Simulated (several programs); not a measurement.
What each method gives for MoTe₂ (bilayer, stacking AA)

A MoTe₂ bilayer, stacking AA, relaxed with r2SCAN+rVV10 in the unnamed code, was computed with several methods. The sheet's in-plane cell has a = 3.538 Å, b = 3.538 Å (γ = 120.0°), and its outermost atoms lie 11.43 Å apart along the normal. Mo has 6 Te at 2.72 Å; Te has 3 Mo at 2.72 Å. These are computed values for a spin-unpolarised cell that may be hypothetical; none is a measurement.

```cif
data_structure
_symmetry_space_group_name_H-M 'P 1'
_symmetry_Int_Tables_number 1
_cell_length_a 3.5383
_cell_length_b 3.5383
_cell_length_c 45.5344
_cell_angle_alpha 90.000
_cell_angle_beta 90.000
_cell_angle_gamma 120.000
_cell_volume 493.69
loop_
_atom_site_label
_atom_site_type_symbol
_atom_site_fract_x
_atom_site_fract_y
_atom_site_fract_z
_atom_site_occupancy
Mo1 Mo 0.33333 0.66667 0.22135 1
Te1 Te 0.66667 0.33333 0.26080 1
Te2 Te 0.66667 0.33333 0.18194 1
Mo2 Mo 0.33333 0.66667 0.39357 1
Te3 Te 0.66667 0.33333 0.43298 1
Te4 Te 0.66667 0.33333 0.35412 1
```
The sheet repeats along a and b alone.

Gaps and times are for a single point on this cell. Times are rough, from shared hosts (Arm Neoverse V1; Arm Neoverse V2), and each method has its own mesh and cell size. PM6 (MOPAC), PM7 (MOPAC), GFN1-xTB (tblite), GFN2-xTB (tblite) treat a cluster of cells at its zone centre, which samples few k points: where these miss a band edge, the gap comes out too large for that reason alone. Gaps from k meshes are read at a limited set of points (mesh, symmetry points, PBE's band edges), so each method's own least gap may be somewhat smaller. xTB and the PM methods were fitted mostly to molecules, and can miss a solid's gap by electronvolts. Times of the plane-wave rungs are withheld (a dash), since they come from other jobs, hosts and meshes; the meshes of hybrids and Hartree-Fock don't converge their gaps to the digits shown. d marks a direct gap, i an indirect one (no mark: not told apart).

| method | kind | gap (eV) | atoms computed | processor time |
| --- | --- | --- | --- | --- |
| GFN1-xTB (tblite) | tight binding | 0.86 | cluster | – |
| GFN2-xTB (tblite) | tight binding | 0.84 | cluster | – |
| PM7 (MOPAC) | semi-empirical | 3.58 | cluster | – |
| light PBE (260 eV, its own mesh) | light plane-wave | 1.07 d | 6 | 17 s |
| PM6 (MOPAC) | semi-empirical | 3.60 | cluster | – |
| LDA | semilocal | 1.07 d | 6 | – |
| PBE | semilocal | 1.08 d | 6 | – |
| r2SCAN | semilocal | 1.15 d | 6 | – |
| HSE06 | hybrid | 1.50 d | 6 | – |
| PBE0 | hybrid | 2.15 d | 6 | – |
| Hartree-Fock | exact exchange | 5.24 d | 6 | – |

Against HSE06 (1.50 eV) the nearest gap at the points sampled is that of r2SCAN (-0.34 eV) and the farthest that of Hartree-Fock (+3.74 eV). HSE06 is only a yardstick of convenience, and nearness to it can be luck.

Runs without a result: GLLB-SC (GPAW) (single point, out of time).

Spin-orbit coupling is left out, which matters wherever the heavy atoms make up the band edges.
